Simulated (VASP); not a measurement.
Input of a VASP 6.6.1 run:

The input INCAR:

```
SYSTEM = Rh
PREC = Accurate
ENCUT = 520
EDIFF = 1E-6
ISMEAR = 1
SIGMA = 0.1
LREAL = .False.
LASPH = .True.
NELM = 100
ALGO = Fast
ISIF = 2
LWAVE = .False.
LCHARG = .False.
GGA = PE
KPAR = 4
```

Contents of KPOINTS:

```
Automatic mesh
0
Gamma
  20 20 4
  0 0 0
```

Contents of POSCAR:

```
Rh
1.0
    2.7076391100      0.0000000000      0.0000000000
   -1.3538195600      2.3448842800      0.0000000000
    0.0000000000      0.0000000000     24.3185548900
Rh
11
Direct
    0.0000000000      0.0000000000      0.0000000000
    0.3333330000      0.6666670000      0.0909091100
    0.6666670000      0.3333330000      0.1818182100
    0.0000000000      0.0000000000      0.2727273200
    0.3333330000      0.6666670000      0.3636364200
    0.6666670000      0.3333330000      0.4545455300
    0.0000000000      0.0000000000      0.5454546400
    0.3333330000      0.6666670000      0.6363637400
    0.6666670000      0.3333330000      0.7272728500
    0.0000000000      0.0000000000      0.8181819500
    0.3333330000      0.6666670000      0.9090910600
```

Potentials or basis: VASP PAW PBE potentials, release 64 (Rh_pv).

Launch:

```sh
$ cat potpaw_PBE.64/Rh_pv/POTCAR > POTCAR
$ mpirun -np 4 vasp_std > vasp.out
```

Question: Predict the pressure.

Answer: 0.3 GPa.

Question: Estimate the band gap on the k mesh.

Answer: None (metal or under the smearing width).

Question: What does it give for the largest force?

Answer: 0.129 eV/Å.

Forces in eV/Å, atoms in the order of the input:
```
Rh   0.000  0.000  0.129
Rh   0.000  0.000  0.020
Rh   0.000  0.000 -0.041
Rh   0.000  0.000  0.005
Rh   0.000  0.000 -0.004
Rh   0.000  0.000  0.000
Rh   0.000  0.000  0.004
Rh   0.000  0.000 -0.005
Rh   0.000  0.000  0.041
Rh   0.000  0.000 -0.020
Rh   0.000  0.000 -0.129
```

Run time: the PBE single point behind this (11 atoms in its input) took 10 min of wall time on 4 MPI ranks of Intel Xeon 6975P-C (Granite Rapids). The host was shared, so the time is rough.
